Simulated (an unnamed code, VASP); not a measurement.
# Two plane-wave programs on N2

```
N
1.0
     9.00000    0.00000    0.00000
     0.00000    9.50000    0.00000
     0.00000    0.00000   10.00000
N
2
Cartesian
  4.5000 4.7500 4.4536
  4.5000 4.7500 5.5464
```

Alike in both runs: functional r2SCAN; k mesh 1 × 1 × 1; occupations fermi-dirac, width 0.02 eV; no spin polarisation.

The unnamed code relaxed the structure, and its values are those at the end. VASP's run is a single point on that final structure, the one shown.

|  | VASP | unnamed code |
| --- | --- | --- |
| version | VASP 6.6.1 | unnamed code |
| potentials or method | VASP PAW PBE potentials, release 64 (N) | plane waves, PAW |
| plane-wave cutoff (eV) | 520 | 762 |
| valence electrons in the cell | 10 | 10 |

VASP gave:

```
rms of the force components (eV/Å) : 1.351
```

Question: Which values does the unnamed code return?

Answer: rms of the force components (eV/Å): 0.014.

One of these differences is far larger than is usual between the two programs; its cause wasn't traced. The unnamed code warned: «stress_scf_threshold_loose».

Caveats: the standard files for N, O and F lose accuracy on very short bonds; the PAW data sets were made with another functional, which shifts forces and pressure a little (VASP). r2SCAN opens gaps a little over a GGA but as a rule still falls short of measured ones.
